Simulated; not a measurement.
The calculation used DFT PBE, scalar-relativistic, plane waves, PAW. Settings: cutoff 420 eV, Γ-centred meshes spaced at most about 0.3 Å⁻¹, and about 0.25 Å⁻¹ or finer for metals (2π included), Gaussian smearing. No spin polarisation.

Temperature and zero-point effects are left out.

Compare these two cells of Be₂Si, each relaxed at this level.

A.

```yaml
crystal:
  lattice:
    - [-1.75373, 1.75373, 5.47665]
    - [1.75373, -1.75373, 5.47665]
    - [1.75373, 1.75373, -5.47665]
  atoms:
    - { symbol: Be, position: [0.40838, 0.40838, 0.00000] }
    - { symbol: Be, position: [0.15838, 0.65838, 0.50000] }
    - { symbol: Be, position: [0.34162, 0.84162, 0.50000] }
    - { symbol: Be, position: [0.59162, 0.59162, 0.00000] }
    - { symbol: Si, position: [0.00000, 0.00000, 0.00000] }
    - { symbol: Si, position: [0.75000, 0.25000, 0.50000] }
```

B.

```yaml
crystal:
  lattice:
    - [0.00000, 2.64188, 2.64188]
    - [2.64188, 0.00000, 2.64188]
    - [2.64188, 2.64188, 0.00000]
  atoms:
    - { symbol: Be, position: [0.75000, 0.75000, 0.75000] }
    - { symbol: Be, position: [0.25000, 0.25000, 0.25000] }
    - { symbol: Si, position: [0.00000, 0.00000, 0.00000] }
```

**Question.** Which form is favoured at zero pressure, and by what margin per atom?

**Answer.** B is lower, by 0.41 eV/atom. A has the ThSi2 type, space group I4_1/amd (No. 141), 11.2 Å³/atom and no gap on its mesh; B has the anti-fluorite type, space group Fm-3m (No. 225), 12.3 Å³/atom and no gap. Counting Si atoms around Be (those within 1.25 times the shortest such distance or 1.15 times the sum of covalent radii; the shortest distance is added where it is long for a bond), A has Be 6 from 2.5 Å and B has Be 4. The lower one is the more open, so pressure narrows the difference. Even the lower one lies +0.24 eV/atom against the reference forms of the elements (uncorrected), so neither is stable at this level. Origin: A, invented; B, invented, matching a Materials Project cell. The lowest form computed is the arrangement of B in a distorted form (C2/m), 6 meV/atom below it.

The zero gap of Fm-3m may come from the functional, which often closes small gaps. Cells relaxed within their symmetry can be saddle points. Some types were kept out of the candidates beforehand, so the set may lack a known form.
